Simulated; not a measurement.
C under compression and expansion

```
C
1.0
     0.00000    1.78578    1.78578
     1.78578    0.00000    1.78578
     1.78578    1.78578    0.00000
C
2
Cartesian
  0.0000 0.0000 0.0000
  0.8929 0.8929 0.8929
```

Conventional cell: a = 3.572 Å, b = 3.572 Å, c = 3.572 Å, α = 90.00°, β = 90.00°, γ = 90.00°. C (atom 1) is surrounded by 4 C at 1.55 Å.

The structure comes from a relaxation in the same program, started in the diamond type, and has space group Fd-3m. Whether it is a known phase or the ground state wasn't checked.

Levels of theory: DFT, PBE, all-electron LAPW, scalar-relativistic; DFT, PBE, PAW with the program's default frozen-core files, scalar-relativistic.

For LAPW: a Γ-centred 13×13×13 k mesh, Fermi–Dirac smearing of 0.05 eV, basis error target 0.5 meV/atom, no spin polarisation. PAW takes a cutoff of 420 eV at this cell. The runs share mesh, smearing and spin set-up. Plane-wave (PAW) pressures include the program's estimate of the Pulay term.

The cell above is scaled evenly, with fractional coordinates and shape held.

```
V/V(cell)  V (Å³/atom)  P, LAPW (GPa)  P, PAW (GPa)  gap on the k mesh, LAPW (eV)
   0.9405        5.356          29.76         29.73                          4.28
   0.9700        5.524          13.95         13.95                          4.21
   1.0000        5.695          -0.02          0.01                          4.14
   1.0300        5.866         -12.15        -12.11                          4.08
   1.0600        6.037         -22.68        -22.62                          4.02
```

Question: What do Birch–Murnaghan fits to the pressures give?

Answer: LAPW: V0 = 5.69 Å³/atom, B0 = 433 GPa, B0′ = 3.7; PAW: V0 = 5.69 Å³/atom, B0 = 433 GPa, B0′ = 3.7.

PAW's V0 lies 0.01 % from the all-electron value and its B0 -0.2 %. Symmetry fixes shape and coordinates here, so this is the relaxed modulus.

Cost: 10 timed runs behind this (inputs of 2 atoms) needed 2.5 to 73 s of wall time each (median 15 s), on one thread (processor not recorded). Launch command: `dft run input.yaml --threads 1 --pin off --max-ram 2048MiB --backend cpu --events-out ev --progress --plain --runs-dir out`. The program was a development build.
